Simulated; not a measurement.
The calculation used an electronic-structure code, DFT PBE, scalar-relativistic, plane waves, PAW. All cells share a 420 eV cutoff and Γ-centred k meshes spaced at most about 0.3 Å⁻¹ (about 0.25 or finer for metals, 2π included). No spin polarisation.

These are static total energies at zero pressure.

Two forms of P₃C were relaxed alike.

1.

```xyz
4
Lattice="2.8201 0.0000 0.0000 -1.4100 2.4423 0.0000 0.0000 0.0000 7.0599" Properties=species:S:1:pos:R:3 pbc="T T T"
P     0.0000    0.0000    3.5300
P     1.4100    0.8141    1.2788
P     1.4100    0.8141    5.7812
C     0.0000    0.0000    0.0000
```

2.

```xyz
4
Lattice="1.3489 -2.9827 0.0000 1.3489 2.9827 0.0000 0.0000 0.0000 7.0911" Properties=species:S:1:pos:R:3 pbc="T T T"
P     1.3489    0.0000    5.7948
P     0.0000    0.0000    3.5456
P     1.3489    0.0000    1.2963
C     0.0000    0.0000    0.0000
```

Problem. Which form is favoured at zero pressure, and by what margin per atom?

Solution. Cell 2 is lower, by 27 meV/atom. Cell 1 has space group P-6m2 (No. 187), 12.2 Å³/atom and no gap on its mesh; cell 2 has space group Cmmm (No. 65), 14.3 Å³/atom and no gap. Counting P atoms around C (those within 1.25 times the shortest such distance or 1.15 times the sum of covalent radii), cell 1 has C 6 and cell 2 has C 4. Even the lower one lies +1.07 eV/atom against the reference forms of the elements (uncorrected), so neither is stable at this level. In cell 1, P on a site of symmetry -6m2 has 12 P at 2.78–2.82 Å; around P on a site of symmetry 3m lie 3 C at 2.07 Å, 1 P at 2.56 Å and 9 P at 2.78–2.82 Å; C is surrounded by 6 P at 2.07 Å. In cell 2, P on a site of symmetry mm2 is surrounded by 2 C at 1.87 Å and 5 P at 2.59–2.70 Å; P on a site of symmetry mmm has 6 P at 2.62–2.70 Å; C has 4 P at 1.87 Å. Both come from invented guesses. The lowest form computed isn't among them: it has space group Im-3m (No. 229), 11.9 Å³/atom and lies 172 meV/atom below the best shown.

For metals, differences of a few meV/atom aren't resolved. No dispersion correction is applied, so the spacing and binding between layers, chains or molecules are poorly described (P-6m2, Cmmm), and this can change margins and order among such cells. In P-6m2, Cmmm an odd number of electrons in the primitive cell allows no gap without spin; a larger cell or a magnetic state could open one. Cells relaxed within their symmetry can be saddle points. Some types were kept out of the candidates beforehand, so the set may lack a known form.
